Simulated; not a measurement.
All numbers below come from an electronic-structure code, DFT PBE, scalar-relativistic, plane waves, PAW. Several structures of Al2P3 were relaxed, and the powder pattern of one of them was computed from 10° to 70° in 2θ (λ = 1.5406 Å; lines under 1 % are left out).

Cu Kα1 powder pattern (kinematic, no thermal factors).
2θ (°) (relative intensity): 21.72 (35), 26.68 (40), 30.90 (10), 38.09 (14), 44.27 (100), 49.83 (6), 52.44 (17), 54.96 (2), 59.79 (7), 64.39 (16), 68.83 (3)

Task: Which structure gives it?
A.

```cif
data_structure
_symmetry_space_group_name_H-M 'Pn-3m:1'
_symmetry_Int_Tables_number 224
_cell_length_a 5.7827
_cell_length_b 5.7827
_cell_length_c 5.7827
_cell_angle_alpha 90.000
_cell_angle_beta 90.000
_cell_angle_gamma 90.000
_cell_volume 193.37
loop_
_atom_site_label
_atom_site_type_symbol
_atom_site_symmetry_multiplicity
_atom_site_Wyckoff_symbol
_atom_site_fract_x
_atom_site_fract_y
_atom_site_fract_z
_atom_site_occupancy
Al1 Al 4 b 0.25000 0.25000 0.25000 1
P1 P 6 d 0.00000 0.50000 0.50000 1
```

B.

```cif
data_structure
_symmetry_space_group_name_H-M 'Amm2'
_symmetry_Int_Tables_number 38
_cell_length_a 3.2192
_cell_length_b 11.1408
_cell_length_c 5.0570
_cell_angle_alpha 90.000
_cell_angle_beta 90.000
_cell_angle_gamma 90.000
_cell_volume 181.37
loop_
_atom_site_label
_atom_site_type_symbol
_atom_site_symmetry_multiplicity
_atom_site_Wyckoff_symbol
_atom_site_fract_x
_atom_site_fract_y
_atom_site_fract_z
_atom_site_occupancy
Al1 Al 4 e 0.50000 0.63916 0.52191 1
P1 P 4 e 0.50000 0.64647 0.99865 1
P2 P 2 a 0.00000 0.00000 0.82536 1
```

C.

```cif
data_structure
_symmetry_space_group_name_H-M 'Pmmn:1'
_symmetry_Int_Tables_number 59
_cell_length_a 3.4182
_cell_length_b 6.3873
_cell_length_c 7.9066
_cell_angle_alpha 90.000
_cell_angle_beta 90.000
_cell_angle_gamma 90.000
_cell_volume 172.63
loop_
_atom_site_label
_atom_site_type_symbol
_atom_site_symmetry_multiplicity
_atom_site_Wyckoff_symbol
_atom_site_fract_x
_atom_site_fract_y
_atom_site_fract_z
_atom_site_occupancy
Al1 Al 4 e 0.00000 0.74213 0.19368 1
P1 P 2 a 0.00000 0.00000 0.41642 1
P2 P 2 a 0.50000 0.50000 0.31387 1
P3 P 2 b 0.50000 0.00000 0.06147 1
```

Result: A. Its strongest line, at 2θ = 44.27°, has d = λ/(2 sin θ) = 2.044 Å and is the (2 2 0) reflection of the conventional Pn-3m cell with a = 5.783 Å. The others have their strongest lines at 42.9° (B); 31.7° (C).

The cells needn't be stable.
